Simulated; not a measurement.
The cell is AlB2Sb3, ordered on the zincblende lattice (Imm2) with 6 atoms a cell; cell and atoms were relaxed with r2SCAN. Around B lie 4 Sb at 2.29–2.34 Å; around Sb lie 3 B at 2.29–2.34 Å and 1 Al at 2.65 Å; around Al lie 4 Sb at 2.59–2.65 Å; around Sb lie 2 B at 2.31 Å and 2 Al at 2.59 Å.

Space group Imm2 (No. 44). a = 3.894 Å, b = 11.809 Å, c = 5.625 Å, α = 90.00°, β = 90.00°, γ = 90.00°
```json
{"atom": "B", "site": "4d", "symmetry": "m..", "x": "0.5000", "y": "0.1715", "z": "0.5019"}
{"atom": "Sb", "site": "4d", "symmetry": "m..", "x": "0.0000", "y": "0.1836", "z": "0.2735"}
{"atom": "Al", "site": "2a", "symmetry": "mm2", "x": "0.0000", "y": "0.0000", "z": "0.0016"}
{"atom": "Sb", "site": "2b", "symmetry": "mm2", "x": "0.5000", "y": "0.0000", "z": "0.6976"}
```

4 runs of a plane-wave code on this cell differ in the functional (and in the settings that go with it). Levels are in eV from each run's valence top; v1 is the last filled band, c1 the first empty one.

Run A, mean stress -1.1 GPa (compression positive):
```
point     v4     v3     v2     v1    c1    c2
    Γ  -2.56  -0.49  -0.46   0.00  2.19  2.32
    X  -3.61  -2.49  -1.61  -0.30  1.49  1.81
   F₀  -3.96  -3.64  -3.27  -2.31  1.59  2.10
   Λ₀  -2.40  -1.86  -1.67  -0.71  1.49  1.93
    R  -3.81  -3.65  -2.03  -1.84  2.04  3.79
    W  -3.58  -3.38  -2.48  -2.40  2.99  3.19
```

Run B, mean stress 0.0 GPa (compression positive):
```
point     v4     v3     v2     v1    c1    c2
    Γ  -2.45  -0.52  -0.50   0.00  1.08  1.18
    X  -3.48  -2.45  -1.56  -0.29  0.45  0.80
   F₀  -3.80  -3.51  -3.16  -2.26  0.61  1.07
   Λ₀  -2.31  -1.85  -1.67  -0.68  0.45  0.84
    R  -3.65  -3.51  -1.99  -1.82  1.00  2.71
    W  -3.43  -3.27  -2.41  -2.34  1.87  2.12
```

Run C, mean stress -0.9 GPa (compression positive):
```
point     v4     v3     v2     v1    c1    c2
    Γ  -2.52  -0.51  -0.48   0.00  1.52  1.66
    X  -3.56  -2.47  -1.59  -0.29  0.83  1.15
   F₀  -3.91  -3.60  -3.23  -2.29  0.94  1.44
   Λ₀  -2.37  -1.86  -1.67  -0.69  0.85  1.29
    R  -3.76  -3.60  -2.01  -1.83  1.40  3.11
    W  -3.54  -3.33  -2.45  -2.38  2.32  2.52
```

Run D, mean stress +1.2 GPa (compression positive):
```
point     v4     v3     v2     v1    c1    c2
    Γ  -2.33  -0.52  -0.49   0.00  0.89  0.95
    X  -3.33  -2.35  -1.51  -0.25  0.31  0.58
   F₀  -3.62  -3.33  -2.99  -2.14  0.43  0.90
   Λ₀  -2.22  -1.77  -1.59  -0.62  0.30  0.66
    R  -3.50  -3.34  -1.89  -1.72  0.75  2.47
    W  -3.31  -3.11  -2.29  -2.23  1.67  1.81
```

**Question.** Match the runs to PBE, r2SCAN, HSE06, PBE0.

**Answer.** A is PBE0, B is r2SCAN, C is HSE06, D is PBE. In order of the gap: PBE 0.26, r2SCAN 0.41, HSE06 0.78, PBE0 1.43 eV. The stress vanishes for r2SCAN, which relaxed the cell.

The cell comes from a prototype generator: it can be a known phase or a hypothetical one. Spin polarisation is off.

Spin-orbit coupling is left out, which matters wherever the heavy atoms make up the band edges.

The stress of a hybrid is loosely converged in these runs.

Wall times with 6 atoms in the input: PBE band structure, 28 s; r2SCAN single point, 36 s; PBE relaxation, 1.9 min; r2SCAN relaxation, 2.5 min; HSE06 single point, 5.6 min; PBE0 single point, 5.9 min. They ran on 4 threads of Intel Xeon at 2.5 GHz (Skylake/Cascade Lake). Launch command: `dft run input.yaml --threads 4 --pin off --max-ram 6451MiB --backend cpu --events-out ev --progress --plain --runs-dir out`. Each time covers all that its run computed. The hosts were shared, so the times are rough. The program was a development build.
